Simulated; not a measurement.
Level of theory: DFT PBE, scalar-relativistic, plane waves, PAW. All cells share a 420 eV cutoff and Γ-centred k meshes spaced at most about 0.3 Å⁻¹ (about 0.25 or finer for metals, 2π included). No spin polarisation.

Temperature and zero-point effects are left out.

Two relaxed structures of Sc4BSb3:

1.

```
CELL_PARAMETERS angstrom
8.29455 0.00000 0.00000
-4.14727 7.18329 0.00000
0.00000 0.00000 3.20612
ATOMIC_POSITIONS crystal
Sc 0.13192 0.86808 0.50000
Sc 0.13192 0.26384 0.50000
Sc 0.73616 0.86808 0.50000
Sc 0.66667 0.33333 0.50000
B 0.00000 0.00000 0.00000
Sb 0.49406 0.50594 0.00000
Sb 0.49406 0.98813 0.00000
Sb 0.01187 0.50594 0.00000
```

2.

```
CELL_PARAMETERS angstrom
4.03235 0.00000 0.00000
0.00000 4.03235 0.00000
0.00000 0.00000 11.48089
ATOMIC_POSITIONS crystal
Sc 0.00000 0.00000 0.78960
Sc 0.00000 0.00000 0.21040
Sc 0.50000 0.50000 0.00000
Sc 0.50000 0.50000 0.50000
B 0.00000 0.00000 0.00000
Sb 0.50000 0.50000 0.75038
Sb 0.50000 0.50000 0.24962
Sb 0.00000 0.00000 0.50000
```

Question: Which would you expect to be lower, and how large is the difference?

Answer: Cell 2 is lower, by 23 meV/atom. Cell 1 has space group P-6m2 (No. 187), 23.9 Å³/atom and no gap on its mesh; cell 2 has space group P4/mmm (No. 123), 23.3 Å³/atom and no gap. The shortest distance is 2.48 Å (Sc–B) in cell 1 and 2.42 Å (Sc–B) in cell 2. In cell 1, Sc on a site of symmetry mm2 is surrounded by 2 B at 2.48 Å and 4 Sb at 3.10 Å; B has 6 Sc at 2.48 Å and 2 B at 3.21 Å; Sb is surrounded by 6 Sc at 2.95–3.10 Å and 2 Sb at 3.21 Å; 1 more site not described. In cell 2, Sc on a site of symmetry 4mm is surrounded by 1 B at 2.42 Å, 4 Sb at 2.89 Å and 1 Sb at 3.32 Å; B has 2 Sc at 2.42 Å and 4 Sc at 2.85 Å; around Sb on a site of symmetry 4mm lie 6 Sc at 2.87–2.89 Å; 3 more sites not described. Both come from invented guesses. The lowest form computed isn't among them: it has space group Pmm2 (No. 25), 22.8 Å³/atom and lies 10 meV/atom below the best shown.

The k mesh leaves some 4 meV/atom of noise in the energy of each metallic cell. Spin–orbit coupling, which can matter for Sb, is left out. Cells relaxed within their symmetry can be saddle points. Some structure types and database cells were kept out of the candidates from the start, so a known form may be missing.
